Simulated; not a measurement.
Runs of the program on TePd. Symmetry: P-6m2, No. 187, hexagonal system. The conventional cell has a = 4.035 Å, b = 4.035 Å, c = 3.938 Å, α = 90.00°, β = 90.00°, γ = 120.00°. Pd (site symmetry -6m2) has 6 Te at 3.05 Å as nearest neighbours. Te (site symmetry -6m2) is surrounded by 6 Pd at 3.05 Å. Measurements of this composition are mostly on another form, of space group No. 194.

```tsv
task	level	spin	cell	k mesh	gap on the mesh (eV)	pressure (GPa)	relaxed volume (Å³/atom)
single point	PBE0	SOC, no magnetisation	as given	4 × 4 × 3	none	-13.0	-
relaxation of cell and atoms	PBE0	off	relaxed	4 × 4 × 4	none	0.0	22.18
single point	PBEsol0	off	as given	4 × 4 × 4	none	-15.5	-
relaxation of cell and atoms	PBEsol0	off	relaxed	4 × 4 × 4	none	0.0	(a)
relaxation of cell and atoms	B3LYP	off	relaxed	4 × 4 × 4	none	0.0	(b)
```

Alike in all rows: potentials or basis built-in PAW; cutoff (eV) 420; smearing fermi-dirac 0.05 eV; the mesh is coarse, so values aren't converged.

Task: Fill in the values left out.

Result: (a) 21.33; (b) 23.71.

Caveats: all runs use coarse meshes; the PAW data sets come from PBE, with cores solved anew for the run's functional, which leaves a small shift of forces and pressure; the plane-wave basis is chosen anew once the cell has moved, so the energies of steps on either side of that aren't comparable (some runs); the thresholds are loose for stress (some runs); the volume moved by over 15 % (some runs); so large a pressure means that the cell lies far from this level's equilibrium, or that cutoff or potentials fall short (some runs).

A k mesh can miss the band edges, and rows without SOC leave out spin-orbit coupling on Pd, Te.

A gap of «none» marks a metal or a gap under the smearing width.

Wall-clock times with 2 atoms in the input: PBEsol0 single point, 11 s; PBE0 single point with spin-orbit coupling, 34 s; PBEsol0 cell relaxation, 54 s; B3LYP cell relaxation, 67 s; PBE0 cell relaxation, 1.7 min. They ran on one NVIDIA H100 GPU, with 2 threads of AMD EPYC 7R13 (Zen 3). The times give a sense of scale, and aren't a controlled comparison. The hosts were shared, and the program was a development build.
